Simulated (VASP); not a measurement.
Write the native input for VASP 6.6.1 that does the following.

| Quantity | Value |
| --- | --- |
| Task | relaxation of cell and atoms |
| Functional | r2SCAN |
| Potentials or basis | VASP PAW PBE potentials, release 64 (Ir, Al) |
| Cutoff | 600 eV |
| k mesh | 14 × 14 × 14 |
| Occupations | methfessel-paxton, width 0.1 eV |
| Spin | no spin polarisation |
| Further INCAR settings | ALGO = Normal; EDIFF = 1e-06; IBRION = 2; EDIFFG = -0.005; NSW = 60; ISIF = 3 |

The structure of AlIr lies in POSCAR:

```
AlIr
1.0
    2.9700000000      0.0000000000      0.0000000000
    0.0000000000      2.9700000000      0.0000000000
    0.0000000000      0.0000000000      2.9700000000
Ir Al
1 1
Direct
    0.0000000000      0.0000000000      0.0000000000
    0.5000000000      0.5000000000      0.5000000000
```

The cell was built by a generator and needn't be a form met in nature.

The input as run:

INCAR

```
PREC     = Accurate       # precision mode
ENCUT    = 600            # plane-wave cutoff, eV
EDIFF    = 1E-6           # SCF threshold, eV
ISMEAR   = 1              # smearing method
SIGMA    = 0.1            # smearing width, eV
LREAL    = False          # projectors in reciprocal space
LASPH    = True           # aspherical terms in the spheres
NELM     = 120            # most SCF steps
ALGO     = Normal         # electronic algorithm
ISIF     = 3              # what is computed and relaxed
LWAVE    = False          # write WAVECAR
LCHARG   = False          # write CHGCAR
METAGGA  = R2SCAN         # meta-GGA
LMIXTAU  = True         
IBRION   = 2              # ionic algorithm
NSW      = 60             # ionic steps
EDIFFG   = -0.005         # ionic threshold
```

KPOINTS

```
regular mesh
0
Gamma
  14 14 14
```

Potentials or basis: VASP PAW PBE potentials, release 64 (Ir, Al).

Run with:

```sh
$ cat potpaw_PBE.64/Ir/POTCAR potpaw_PBE.64/Al/POTCAR > POTCAR
$ mpirun -np 1 vasp_std > vasp.out
```

It gave:

The relaxed volume is 13.42 Å³/atom, the relaxed cell is a = 2.994 Å, b = 2.994 Å, c = 2.994 Å, α = 90.00°, β = 90.00°, γ = 90.00° and the space group after relaxing (to 0.05 Å) is Pm-3m (No. 221). The energy gained by relaxing is 6.5 meV/atom. The ionic steps are 4 and the pressure after relaxing is 0.1 GPa. The band gap on the k mesh is none (metal or under the smearing width).

Caveat: the PAW data sets were made with another functional, which shifts forces and pressure a little.

Wall time 2.1 min on 1 thread of Intel(R) Xeon(R) Platinum 8488C (Sapphire Rapids), with other jobs on the host, peak memory 0.19 GiB.
